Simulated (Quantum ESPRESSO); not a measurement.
Runs of Quantum ESPRESSO 7.5 on TePt. The structure is cubic, space group F-43m (No. 216). Conventional cell: a = 6.490 Å, b = 6.490 Å, c = 6.490 Å, α = 90.00°, β = 90.00°, γ = 90.00°. Around Pt (site symmetry -43m) lie 4 Te at 2.81 Å. Te (site symmetry -43m) is surrounded by 4 Pt at 2.81 Å. Measurements of this composition are mostly on another form, of space group No. 166.

| k mesh | cutoff (eV) | start of the occupations | iterations with occupations held | mixing mode | other keys | gap on the mesh (eV) | moment (μB) |
| --- | --- | --- | --- | --- | --- | --- | --- |
| 2 × 2 × 2 | 612 | random4 | 12 | - | - | none | 0.12 |
| 2 × 2 × 2 | 612 | random6 | 8 | - | - | none | 0.02 |
| 2 × 2 × 2 | 612 | random5 | - | local-TF | mixing_mode = local-TF | none | 0.23 |
| 2 × 2 × 2, shifted | 544 | random3 | - | - | ecut_scale = 0.9; kshift = 1 × 1 × 1 | - | (a) |

Alike in all rows: task single point; level PBE+U; potentials or basis GBRV 1.5 PBE; spin collinear, antiferromagnetic start; Pt d U = 3 eV; cell as given; smearing gaussian 0.05 eV; the mesh is coarse, so values aren't converged.

Task: Fill in the values left out.

Result: (a) 0.00.

Caveats: all runs use coarse meshes; the U is typed as a test and isn't derived for this compound.

A k mesh can miss the band edges, and the runs leave out spin-orbit coupling on Pt, Te.

A gap of «none» marks a metal or a gap under the smearing width.

Timing: 4 timed runs behind this (PBE+U single point; inputs of 4 atoms) needed 76 s to 9.9 min of wall time each, on one thread of Arm Neoverse V1. The hosts were shared, so the times are rough.
